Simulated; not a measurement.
LuSb (WC-type structure)

Level of theory: DFT, PBE, scalar-relativistic, no spin polarisation; plane waves to 420 eV with PAW datasets, 10×10×8 k-mesh, Gaussian smearing of 0.05 eV; PAW files: the program's generated set soft_2.

```yaml
crystal:
  lattice:
    - [4.20586, 0.00000, 0.00000]
    - [-2.10293, 3.64238, 0.00000]
    - [0.00000, 0.00000, 3.82324]
  atoms:
    - { symbol: Lu, position: [0.00000, 0.00000, 0.00000] }
    - { symbol: Sb, position: [0.66667, 0.33333, 0.50000] }
```

This is a trial structure: such lanthanide and actinide compounds mostly take the rock-salt structure.

The geometry was relaxed with PBE and stays fixed; the gap of the first row includes a band path, the others are on their meshes. A negative pressure means that the level wants a smaller cell.

```tsv
level	k-mesh	gap (eV)	P (GPa)	f electrons (Löwdin)	rough cost (core-min)
PBE	10×10×8	metal	0.0	14.00	–
LDA	10×10×8	metal	-4.8	14.00	0.21
r²SCAN	10×10×8, 500 eV	metal	-0.6	14.00	0.5
PBE with spin–orbit coupling	10×10×8	metal	-0.2	13.99	1.4
```

(1) And under PBEsol (10×10×8): gap, pressure?

Answer:

(1) Gap zero (metallic), pressure -2.7 GPa; cost of the order of 13 core-seconds.

**Reading the ladder.**

To first order a pressure P at this geometry moves the equilibrium volume by ΔV/V ≈ P/B0, with B0 = 57 GPa from PBE's equation of state: PBE with spin–orbit coupling −0.20/57.4 = −0.4 %, about 29.2 Å³/atom; r²SCAN −0.63/57.4 = −1.1 %, about 29.0 Å³/atom; PBEsol −2.74/57.4 = −4.8 %, about 27.9 Å³/atom; LDA −4.75/57.4 = −8.3 %, about 26.9 Å³/atom (from 29.28). These are estimates, not relaxations, and those over 6 % overshoot where the cell shrinks, since it stiffens.

The pressures rise from LDA over PBEsol to PBE. The gradient terms favour an uneven density and so weaken the binding; PBEsol's are smaller than PBE's, and LDA has none.

Pressures are a third of the stress tensor's trace; costs are rough, on shared cores (Arm Neoverse V2).
